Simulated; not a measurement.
LaAl2BRu2: input and output

Input file of the program:

```yaml
crystal:
  lattice:
    - [5.927708, 0.0, 0.0]
    - [-2.865776, -6.260641, 0.0]
    - [0.0, 0.0, 13.009811]
  atoms:
    - { symbol: La, position: [0.663904, 0.684725, 0.176089] }
    - { symbol: La, position: [0.293444, 0.923003, 0.375763] }
    - { symbol: B, position: [0.867317, 0.074822, 0.069335] }
    - { symbol: B, position: [0.460419, 0.307749, 0.27324] }
    - { symbol: Al, position: [0.449676, 0.27608, 0.01823] }
    - { symbol: Al, position: [0.056882, 0.490192, 0.214439] }
    - { symbol: Al, position: [0.265029, 0.882696, 0.137336] }
    - { symbol: Al, position: [0.878561, 0.131256, 0.316528] }
    - { symbol: Ru, position: [0.668237, 0.192143, 0.170949] }
    - { symbol: Ru, position: [0.277742, 0.410196, 0.384728] }
    - { symbol: Ru, position: [0.137336, 0.193655, 0.179542] }
    - { symbol: Ru, position: [0.752117, 0.413725, 0.380078] }
kpoints:
  mp_grid: { grid: [4, 3, 1], shift: [0.0, 0.5, 0.0] }
magnetization:
  spin_polarized: false
scf:
  occupations: { method: fermi_dirac }
  lower_state_search: "off"
  max_iter: 200
hamiltonian:
  pseudopotentials: { kind: paw }
  xc: rpbe
basis:
  ecutwfc: 420
  fft_grid_basis: typed
output:
  forces: true
  stress: true
  eigenvalues: true
  populations: true
  elf: true
  write_potential: true
  volumetric_format: npy
  dos:
    e_range: [-12, 8]
    de: 0.05
    projected: { site_lists: { Al: [Al], B: [B], La: [La], Ru: [Ru] } }
    method: { smearing: { sigma: 0.1, scheme: gaussian } }
checkpoint:
  read: saved_state
```

The saved state is an earlier solution for the same cell, perhaps on another mesh. 

Output (shortened):

```
La: projections on atomic orbitals take those of the free atom [Kr 4d10] 4f0 5s2 5p6 5d1 6s2, of charge +0.00 (hamiltonian.pseudopotentials.projection_atoms); the dataset's partial waves leave at most 1.9e-5 of an orbital's norm unspanned inside its sphere
Pseudopotentials: kind: paw
Pseudopotential: La, paw, valence charge 11, recommended cutoff 420 eV (normal), La.paw
Pseudopotential: B, paw, valence charge 3, recommended cutoff 420 eV (normal), B.paw
Pseudopotential: Al, paw, valence charge 3, recommended cutoff 420 eV (normal), Al.paw
Pseudopotential: Ru, paw, valence charge 16, recommended cutoff 420 eV (normal), Ru.paw
Functional definition: RPBE
  exchange = rpbe_x(kappa = kappa, mu = beta*pi^2/3)
  correlation = pbe_c(beta = beta)
Crystal: 12 atoms, lattice volume = 482.810 Å³
Basis set: ecut = 420 eV, 9443 PW (Γ), exchange–correlation on 80×96×180 points (8 copies of the dense FFT grid, shifted against one another)
Bands: 64, of which v1, the nominal top of the filled ones, is band 52 counted from 1 (51 counted from 0)
Symmetry: 1 space group operations
Space group: P1 (ITA 1), of the structure as read, at distance tolerance 7.8e-5 Å
k-points: 7 of 12 (time reversal used)
Initial density: read from a saved state, or passed on in memory by an earlier SCF of this step, an earlier step, the calling program or the single point that the run made first
Functional: x = rpbe, c = pbe(β = 0.0667)
SCF iter   1: F=—  Δρ=1.11e-3  dr2=2.42e-2
SCF iter   2: F=—  Δρ=6.17e-4  dr2=3.27e-3
SCF iter   3: F=—  Δρ=2.37e-4  dr2=1.13e-3
SCF iter   4: F=—  Δρ=7.37e-5  dr2=1.32e-4
SCF iter   5: F=—  Δρ=3.64e-5  dr2=1.61e-5
SCF iter   6: F=—  Δρ=1.66e-5  dr2=2.55e-6
SCF iter   7: F=—  Δρ=4.86e-6  dr2=3.93e-7
SCF iter   8: F=-38535.3986 eV  Δρ=1.97e-6  dr2=5.22e-8
Free energy (F): -38535.3986 eV
Harris-Foulkes:  -38535.3986 eV  (|F-HF|=6.43e-9)
Internal energy: -38535.0249 eV  (E = F + TS)
E sigma→0 (E₀):  -38535.2117 eV
Entropy (-TS):   -0.3737 eV (-31.140 meV/atom)
Fermi energy:    3.6352 eV
--- Per-component energies (eV) ---
  E_band       = -1707.4613
  E_kinetic    = 2618.7900
  E_local      = -31096.5122  (includes V_loc(G=0)·N_el)
  E_nonlocal   = 1635.7429
  E_hartree    = 13799.0830
  E_xc         = -1254.9772
  E_vxc        = -1427.5444  (∫ρ·V_xc dr)
  E_paw        = -26768.1020  (= ΣΔE_a)
  E_vpaw       = -1036.0841  (= ΣTr[D̂ρ^β])
  E_aug_tail   = -0.0006  (compensation charges beyond the density's cutoff)
  E_ewald      = 2531.5545
  E_core_change = -0.6033  (= ΣΔE_core)
  E_smearing   = -0.3737  (= −TS)
--- Forces (eV/Å), atoms counted from 1 ---
  atom   1  La    -0.1655    -0.1860     0.1785
  atom   2  La    -0.2514     0.1940     0.3869
  atom   3  B     -0.1339    -0.7131     1.1953
  atom   4  B      0.2261    -0.7048     1.8930
  atom   5  Al    -0.1045    -0.0512     0.3563
  atom   6  Al    -0.1851    -2.3448     1.0972
  atom   7  Al    -0.3285    -0.1271     0.0116
  atom   8  Al    -0.5003     0.8298     3.1791
  atom   9  Ru    -1.3098     1.0500    -1.6979
  atom  10  Ru     0.4787     0.1753    -1.7356
  atom  11  Ru     2.7569     1.5229    -3.1450
  atom  12  Ru    -0.4826     0.3548    -1.7193
--- Stress (GPa, compression-positive) ---
       -0.6006      -0.0399      -0.1923
       -0.0399       0.8318       0.8366
       -0.1923       0.8366      -0.6860
  P = ⅓ Tr σ = -0.1516 GPa (-1.516 kbar)
```

Origin: a slab in vacuum, so it need not be a known compound. Caveats: the exchange-correlation potential is rough where the density is thin; many states at the Fermi level without spin polarisation, so a magnetic state may lie lower; the k mesh is coarse if the cell is a metal; atoms or cell far from equilibrium; forces of this functional can be a tenth off on these datasets; stress is the mean over slab and vacuum; f levels without a U or exact exchange are poorly placed.

Run time: the run behind this (12 atoms in its input) took 37 s of wall time on 2 threads (processor not recorded). The program was a development build.
